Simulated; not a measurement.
**Zr₃Sn: from a trial structure to a relaxed crystal**

These are results of DFT PBE, scalar-relativistic, plane waves, PAW, not measurements. Cutoff 420 eV, Γ-centred k mesh, Gaussian smearing, no spin polarisation in the final step.

The start puts Zr₃Sn on the BiF3 (D0_3) structure type (Fm-3m, No. 225), with Sn in place of Bi, Zr in place of F, at a guessed volume.

```
Zr Sn
1.0
     0.00000    3.62888    3.62888
     3.62888    0.00000    3.62888
     3.62888    3.62888    0.00000
Zr Sn
3 1
Direct
  0.50000 0.50000 0.50000
  0.25000 0.25000 0.25000
  0.75000 0.75000 0.75000
  0.00000 0.00000 0.00000
```

Steps on the 4×4×4 mesh (4 atoms). 5 of 5 steps are shown, and the free energy counts from the last. Trial steps that were taken back and renewals of the plane-wave basis can be among the rows.

| step | ΔF (meV/atom) | V (Å³/atom) | P (GPa) |
| --- | --- | --- | --- |
| 1 | 33.6 | 23.89 | -6.23 |
| 2 | 46.7 | 20.57 | 9.51 |
| 3 | 0.3 | 22.46 | -0.85 |
| 4 | -0.2 | 22.25 | 0.10 |
| 5 | 0.0 | 22.25 | 0.10 |

A final relaxation ran on a 12×12×12 mesh. The relaxed crystal, Fm-3m (No. 225):

Space group Fm-3m (No. 225). a = 7.085 Å, b = 7.085 Å, c = 7.085 Å, α = 90.00°, β = 90.00°, γ = 90.00°
```
atom site symmetry x y z
  Zr    4b m-3m  0.5000  0.0000  0.0000
  Zr    8c      -43m  0.2500  0.7500  0.7500
  Sn    4a m-3m  0.0000  0.0000  0.0000
```

```yaml
Volume_per_atom: 22.22 Å³
Density: 7.33 g/cm³
Energy_over_the_elements: -0.21 eV/atom
Gap_on_the_12×12×12_mesh: 0 eV (a metal)
```

The zero of energy is the elements' standard structures at the same level; no fitted shifts are applied.

The final run used a 12×12×12 mesh on its 4-atom cell and 0.10 eV smearing. The k mesh leaves about 4 meV/atom of noise in metals.

A structure relaxed within its symmetry needn't be a true minimum.

Cost: 3 runs of about 1.8 core-minutes in all, on Intel Xeon Platinum 8259CL (Skylake/Cascade Lake) (shared hosts).